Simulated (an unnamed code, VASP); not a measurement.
# TePt in VASP and in the unnamed code

```
Pt Te
1.0
     0.00000    3.22326    3.22326
     3.22326    0.00000    3.22326
     3.22326    3.22326    0.00000
Pt Te
1 1
Direct
  0.00000 0.00000 0.00000
  0.25000 0.25000 0.25000
```

Change from the starting cell: volume scaled by 0.98.

Alike in both runs: task single point; functional PBE; k mesh 7 × 7 × 7; occupations fermi-dirac, width 0.05 eV; no spin polarisation.

|  | VASP | unnamed code |
| --- | --- | --- |
| version | VASP 6.6.1 | unnamed code |
| potentials or method | VASP PAW PBE potentials, release 64 (Pt, Te) | unnamed-code PAW |
| plane-wave cutoff (eV) | 520 | 420 |
| valence electrons in the cell | 16 | 34 |

The unnamed code gave:

* gap on the k mesh at the Fermi level (eV): none
* pressure (GPa): -10.0

Task: Which values does VASP return?

Result: gap on the k mesh at the Fermi level (eV): none; pressure (GPa): -10.2.

A gap of «none» marks a metal or a gap that the smearing closes. The two sets of potentials don't hold the same shells in valence.

Spin-orbit coupling is left out, which matters for the levels of Pt, Te.

Run times:

|  | VASP | unnamed code |
| --- | --- | --- |
| wall time | not given | 1.5 s |
| run on | 1 core | 1 thread |
| processor | Intel Xeon 6975P-C (Granite Rapids) | Intel Xeon at 2.3 GHz |
| launch command | `mpirun -np 1 vasp_std > vasp.out` | `dft run input.yaml --threads 1 --pin off --max-ram 3584MiB --backend cpu --events-out ev --progress --plain --runs-dir out` |

Each run was timed once on a shared host, so it is rough. A run may also have computed things that aren't shown. The unnamed code was a development build.
